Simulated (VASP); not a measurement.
# Os, equation of state: which settings are enough?

Os, P6_3/mmc (no. 194), 2 atoms in the cell. PBEsol; PAW potentials Os (PBE set). VASP 6.6.1.

Wanted: equilibrium volume within 0.2 %; bulk modulus within 1 %.

What the run is for: equation of state.

The series start from Plane-wave cutoff (eV): 300; Smearing width (eV): 0.1; k-point mesh: 15 × 15 × 9; Volumes: 5 from 0.92 to 1.08; Aspherical gradient terms in the spheres (LASPH): yes; Start of each volume: each volume from scratch; Electronic threshold (eV): 1e-6. Each series keeps the choices made before it, and each single choice may use up half of a tolerance. Times cover all steps of a run.

## Plane-wave cutoff (eV)

| Plane-wave cutoff (eV) | Equilibrium volume (Å³/atom) | Bulk modulus (GPa) | Time (s) |
|---|---|---|---|
| 180 | 13.81 | 422.3 | 40 |
| 230 | 13.88 | 446.2 | 54 |
| 260 | 13.87 | 446.4 | 46 |
| 300 | 13.88 | 444.1 | 52 |
| 340 | 13.9 | 442 | 77 |
| 400 | 13.91 | 442.6 | 128 |
| 480 | 13.91 | 442.7 | 116 |
| 580 | 13.91 | 442.6 | 166 |
| 720 (reference) | 13.91 | 442.6 | 268 |

Chosen: 340, the loosest value from which every tighter one stays within half of the tolerance.

## Smearing width (eV)

| Smearing width (eV) | Equilibrium volume (Å³/atom) | Bulk modulus (GPa) |
|---|---|---|
| 0.4 | 13.9 | 442 |
| 0.3 | 13.9 | 441.8 |
| 0.2 | 13.9 | 442 |
| 0.15 | 13.9 | 442 |
| 0.1 | 13.9 | 442 |
| 0.05 (reference) | 13.9 | 441.9 |

Chosen: 0.4.

These runs use the 15 × 15 × 9 mesh, and narrower widths need denser meshes.

## k-point mesh

| k-point mesh | Equilibrium volume (Å³/atom) | Bulk modulus (GPa) | Time (s) |
|---|---|---|---|
| 5 × 5 × 3 | 13.93 | 441.2 | 15 |
| 6 × 6 × 4 | 13.92 | 443.1 | 19 |
| 8 × 8 × 5 | 13.88 | 443.5 | 22 |
| 10 × 10 × 6 | 13.91 | 441.4 | 32 |
| 13 × 13 × 7 | 13.9 | 441.2 | 48 |
| 15 × 15 × 9 | 13.9 | 442 | 74 |
| 18 × 18 × 10 | 13.9 | 441.5 | 115 |
| 22 × 22 × 12 (reference) | 13.9 | 442.1 | 179 |

Chosen: 10 × 10 × 6.

## Volumes

| Volumes | Equilibrium volume (Å³/atom) | Bulk modulus (GPa) | Time (s) |
|---|---|---|---|
| 5 from 0.88 to 1.12 | 13.9 | 440.7 | 39 |
| 5 from 0.92 to 1.08 | 13.91 | 441.4 | 32 |
| 7 from 0.91 to 1.09 (reference) | 13.9 | 441.2 | 57 |

Chosen: 5 from 0.88 to 1.12.

The chosen value ran slower here than the next tighter one.

## Aspherical gradient terms in the spheres (LASPH)

| Aspherical gradient terms in the spheres (LASPH) | Equilibrium volume (Å³/atom) | Bulk modulus (GPa) | Time (s) |
|---|---|---|---|
| yes | 13.9 | 440.7 | 39 |
| no | 13.9 | 440.7 | 30 |

Chosen: yes; no other choice that stays within half of the tolerance saves 30 % of the time.

## Start of each volume

| Start of each volume | Equilibrium volume (Å³/atom) | Bulk modulus (GPa) | Time (s) |
|---|---|---|---|
| each volume from scratch | 13.9 | 440.7 | 39 |
| orbitals of the volume before (WAVECAR) | 13.9 | 440.7 | 34 |

Chosen: each volume from scratch.

## Electronic threshold (eV)

| Electronic threshold (eV) | Equilibrium volume (Å³/atom) | Bulk modulus (GPa) | Time (s) |
|---|---|---|---|
| 0.001 | 13.9 | 440.7 | 36 |
| 0.0001 | 13.9 | 440.7 | 40 |
| 1e-5 | 13.9 | 440.7 | 41 |
| 1e-6 | 13.9 | 440.7 | 39 |
| 1e-7 (reference) | 13.9 | 440.7 | 42 |

Chosen: 0.001.

## All choices together

| Input | Equilibrium volume (Å³/atom) | Bulk modulus (GPa) | Time (s) |
|---|---|---|---|
| the program's defaults (naive) | 13.91 | 436.5 | 7.6 |
| chosen settings | 13.9 | 440.7 | 36 |
| reference settings throughout | 13.91 | 442.7 | 781 |

The tolerance is met.

## The input

INCAR:
```
SYSTEM = Os
GGA = PS ; ISMEAR = 1
SIGMA = 0.4 ; LWAVE = .FALSE.
LCHARG = .FALSE. ; ISIF = 2
NSW = 0 ; PREC = Accurate
LASPH = .TRUE. ; LREAL = .FALSE.
ALGO = Normal ; EDIFF = 0.001
NELM = 120 ; GGA_COMPAT = .FALSE.
ENCUT = 340
```

KPOINTS:
```
Automatic mesh
0
Gamma
  10 10 6
  0 0 0
```

POSCAR.step1:
```
Os
1.0
    2.6200442062      0.0000000000      0.0000000000
   -1.3100221031      2.2690248417      0.0000000000
    0.0000000000      0.0000000000      4.1394992713
Os
2
Direct
    0.6666666667      0.3333333333      0.7500000000
    0.3333333333      0.6666666667      0.2500000000
```

POSCAR.step2:
```
Os
1.0
    2.6782863798      0.0000000000      0.0000000000
   -1.3391431899      2.3194640436      0.0000000000
    0.0000000000      0.0000000000      4.2315181138
Os
2
Direct
    0.6666666667      0.3333333333      0.7500000000
    0.3333333333      0.6666666667      0.2500000000
```

POSCAR.step3:
```
Os
1.0
    2.7341000000      0.0000000000      0.0000000000
   -1.3670500000      2.3678000565      0.0000000000
    0.0000000000      0.0000000000      4.3197000000
Os
2
Direct
    0.6666666667      0.3333333333      0.7500000000
    0.3333333333      0.6666666667      0.2500000000
```

POSCAR.step4:
```
Os
1.0
    2.7877234178      0.0000000000      0.0000000000
   -1.3938617089      2.4142392985      0.0000000000
    0.0000000000      0.0000000000      4.4044215090
Os
2
Direct
    0.6666666667      0.3333333333      0.7500000000
    0.3333333333      0.6666666667      0.2500000000
```

POSCAR.step5:
```
Os
1.0
    2.8393596248      0.0000000000      0.0000000000
   -1.4196798124      2.4589575655      0.0000000000
    0.0000000000      0.0000000000      4.4860033544
Os
2
Direct
    0.6666666667      0.3333333333      0.7500000000
    0.3333333333      0.6666666667      0.2500000000
```

Commands (each step's output is kept before the next begins):
```
cat potpaw_PBE.64/Os/POTCAR > POTCAR
cp POSCAR.step1 POSCAR
mpirun -np 1 vasp_std > vasp.out
cp POSCAR.step2 POSCAR
mpirun -np 1 vasp_std > vasp.out
cp POSCAR.step3 POSCAR
mpirun -np 1 vasp_std > vasp.out
cp POSCAR.step4 POSCAR
mpirun -np 1 vasp_std > vasp.out
cp POSCAR.step5 POSCAR
mpirun -np 1 vasp_std > vasp.out
```

Limits: Every volume keeps the cell's shape and the atoms' fractional positions, so the modulus is that of a clamped cell, stiffer than the relaxed one, above all in layered crystals.

The chosen input took VASP 6.6.1 36 s on 1 core (Intel Xeon Platinum 8488C (Sapphire Rapids)), a shared host.

## An input that fails: cutoff far too low, on coarse grids (PREC = Low)

It runs to its end, but against the unchanged starting input it is off by 1.6 % in the equilibrium volume, 49 % in the bulk modulus.

Changes against the starting input:
```
(all steps)
- PREC = Accurate
- NELM = 120
- ENCUT = 300
+ PREC = Low
+ NELM = 70
+ ENCUT = 140
```
